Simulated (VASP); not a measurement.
Input of a VASP 6.6.1 run:

Contents of INCAR:

```
ALGO     = Normal         # electronic algorithm
EDIFF    = 1E-7           # SCF threshold, eV
EDIFFG   = -0.005         # ionic threshold
ENCUT    = 600            # plane-wave cutoff, eV
GGA      = PE             # functional
IBRION   = 2              # ionic algorithm
ISIF     = 2              # what is computed and relaxed
ISMEAR   = 0              # smearing method
ISYM     = 0            
LASPH    = T              # aspherical terms in the spheres
LCHARG   = F              # write CHGCAR
LREAL    = F              # projectors in reciprocal space
LWAVE    = F              # write WAVECAR
NELM     = 80             # most SCF steps
NSW      = 30             # ionic steps
PREC     = Accurate       # precision mode
SIGMA    = 0.01           # smearing width, eV
```

Contents of KPOINTS:

```
k-points
0
Gamma
  1 1 1
```

Contents of POSCAR:

```
Cl
1.0
   12.0000000000      0.0000000000      0.0000000000
    0.0000000000     12.4000000000      0.0000000000
    0.0000000000      0.0000000000     13.0000000000
Cl
2
Direct
    0.5000000000      0.5000000000      0.4235384615
    0.5000000000      0.5000000000      0.5764615385
```

Potentials or basis: VASP PAW PBE potentials, release 64 (Cl).

Launch:

```console
$ cat potpaw_PBE.64/Cl/POTCAR > POTCAR
$ mpirun -np 1 vasp_std > vasp.out
```

What does it give for the gap between the frontier levels?

3.06 eV.

Estimate the energy gained by relaxing.

0.1 meV/atom.

The path:
| step | energy change (eV) | largest force (eV/Å) | pressure (GPa) |
| --- | --- | --- | --- |
| 1 | 0.0000 | 0.1076 | 0.01 |
| 2 | -0.0001 | 0.0881 | -0.01 |
| 3 | -0.0003 | 0.0006 | 0.00 |

As with any semilocal functional, this PBE gap is likely too small.

Timing: the PBE relaxation behind this (2 atoms in its input) needed 4.6 min (wall time) on one MPI rank of Intel Xeon Platinum 8488C (Sapphire Rapids). The host was shared with other jobs, which can slow a run.
